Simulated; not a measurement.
Computed with an electronic-structure code, DFT PBE, scalar-relativistic, plane waves, PAW. Settings: cutoff 420 eV, Γ-centred meshes spaced at most about 0.3 Å⁻¹, and about 0.25 Å⁻¹ or finer for metals (2π included), Gaussian smearing. No spin polarisation.

Each guess is relaxed in cell and atoms at zero pressure, on a coarse mesh first where it starts far from rest and then on a converged one. The steps can't lower the symmetry of the start, but it can rise. Energies are static (0 K, no zero-point motion).

Two unrelaxed guesses for Cs₃SiPt:

A.

Space group P4mm (No. 99). a = 5.209 Å, b = 5.209 Å, c = 6.592 Å, α = 90.00°, β = 90.00°, γ = 90.00°
```
atom  site  symmetry       x       y       z
  Cs    1b       4mm  0.5000  0.5000  0.1059
  Cs    2c      2mm. 0.0000  0.5000  0.5000
  Si    1b       4mm  0.5000  0.5000  0.6620
  Pt    1a       4mm  0.0000  0.0000  0.0000
```

B.

Space group P6/mmm (No. 191). a = 4.580 Å, b = 4.580 Å, c = 7.106 Å, α = 90.00°, β = 90.00°, γ = 120.00°
```
atom  site  symmetry       x       y       z
  Cs    3g       mmm  0.5000  0.0000  0.5000
  Si    1a     6/mmm  0.0000  0.0000  0.0000
  Pt    1b     6/mmm  0.0000  0.0000  0.5000
```

Question: Where do they end, and which end is lower?

Answer: B ends lower, by 0.66 eV/atom. A: P4mm at 35.8 Å³/atom → P4mm at 62.3 Å³/atom; B: P6/mmm at 25.8 Å³/atom → P6/mmm at 47.8 Å³/atom. Counting Cs or Pt atoms around Si (for each partner element, those within 1.25 times its shortest distance or 1.15 times the sum of covalent radii, where it is the nearest in units of that sum or under 1.3; a plus sign parts groups by distance over the sum of covalent radii), the end of A has Si 4+2 and the end of B has Si 2+12. End of A. Conventional cell: a = 6.444 Å, c = 7.502 Å. Cs on a site of symmetry 4mm is surrounded by 2 Si at 3.74–3.76 Å and 4 Cs at 4.50 Å; Si has 4 Cs at 3.28 Å and 2 Cs at 3.74–3.76 Å; around Pt lie 4 Cs at 3.57 Å; 1 more site not described. End of B. Conventional cell: a = 7.756 Å, c = 4.589 Å. Cs has 4 Cs at 3.88 Å, 2 Pt at 3.88 Å, 4 Si at 4.51 Å and 2 Cs at 4.59 Å; Si has 2 Pt at 2.29 Å and 12 Cs at 4.51 Å; Pt has 2 Si at 2.29 Å and 6 Cs at 3.88 Å.

Ends held by symmetry can be saddle points. These runs have no spin–orbit coupling, which can matter for Pt.
